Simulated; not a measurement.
## Surface calculation: bcc Zr (110), 6 layers

The slab is cut from the bcc crystal, which needn't be the stable phase, as relaxed on PAW files (22.90 Å³/atom), with 16 Å of vacuum and a dipole correction:

```xyz
6
Lattice="3.0985 0.0000 0.0000 -1.0328 2.9213 0.0000 0.0000 0.0000 28.6496" Properties=species:S:1:pos:R:3 pbc="T T T"
Zr    0.5164    0.7303    8.0000
Zr    1.5493    2.1910   10.5299
Zr    0.5164    0.7303   13.0598
Zr    1.5493    2.1910   15.5898
Zr    0.5164    0.7303   18.1197
Zr    1.5493    2.1910   20.6496
```

All numbers are PBE results (scalar-relativistic) from the program, with a Γ-centred 12×12×1 k mesh, Fermi–Dirac smearing of 0.1 eV, no spin polarisation. Methods: LAPW: all electrons, basis error target 1 meV/atom; PAW: frozen-core files, cutoff 420 eV.

The bulk energy comes from a cell in the slab's orientation on a 12×12×7 mesh. The surface energy is (E(slab) − N·E(bulk))/2A at zero smearing, the mean of both faces; thin slabs carry quantum-size effects.

Question: As cut, the LAPW slab lies 1.734 eV above 6 atoms of bulk. What surface energy is that?

Answer: Over two faces of 9.05 Å² it is 95.8 meV/Å², and times 16.02 J/m² per eV/Å² that gives γ = 1.534 J/m².

```json
{"method": "LAPW", "γ as cut (J/m²)": "1.534", "γ relaxed (J/m²)": "?", "Φ as cut (eV)": "4.11", "Φ relaxed (eV)": "4.13"}
```

Question: What belongs in the row "LAPW", column "γ relaxed (J/m²)"?

Answer: 1.451.

Question: How do the spacings between the planes relax?

Answer: From the bottom face up: d12 -6.5 % of 2.530 Å, d23 +3.1 % of 2.530 Å, d34 -1.4 % of 2.530 Å, d45 +3.1 % of 2.530 Å, d56 -6.5 % of 2.530 Å.

Question: A field of 0.5 V/Å is applied along the normal, atoms held. What follows?

Answer: LAPW finds an induced dipole of 0.4352 e·Å a cell (PAW 0.4354), that is 17.40 Å for 4πα over the area, against 12.44 Å between the outer atoms.

Question: A 3d core hole is made on one atom of each kind in every 1×1 cell (PAW hole dataset, neutral cell, valence without spin). What does it cost by layer?

Answer: layer 1 177.76 eV, layer 2 177.46 eV, layer 3 177.54 eV. Shifts between layers mean more than the absolute values, and a whole layer of holes screens otherwise than one hole.

Question: In the relaxed 1×1 cell, replace the outer, then the middle Zr by Nb, which changes a whole layer. What shift does this Z+1 picture give?

Answer: E(outer) − E(middle) = +0.26 eV by LAPW and +0.26 eV by PAW; a positive value puts the surface line at higher binding energy.

Run times: 13 timed runs behind this (inputs of 2 to 6 atoms) needed 2.1 s to 2.5 min of wall time each (median 54 s), on 2 threads of Intel Xeon 6975P-C (Granite Rapids). Launch command: `dft run input.yaml --threads 2 --pin off --max-ram 4096MiB --backend cpu --events-out ev --progress --plain --runs-dir out`. The hosts were shared, and the program was a development build.
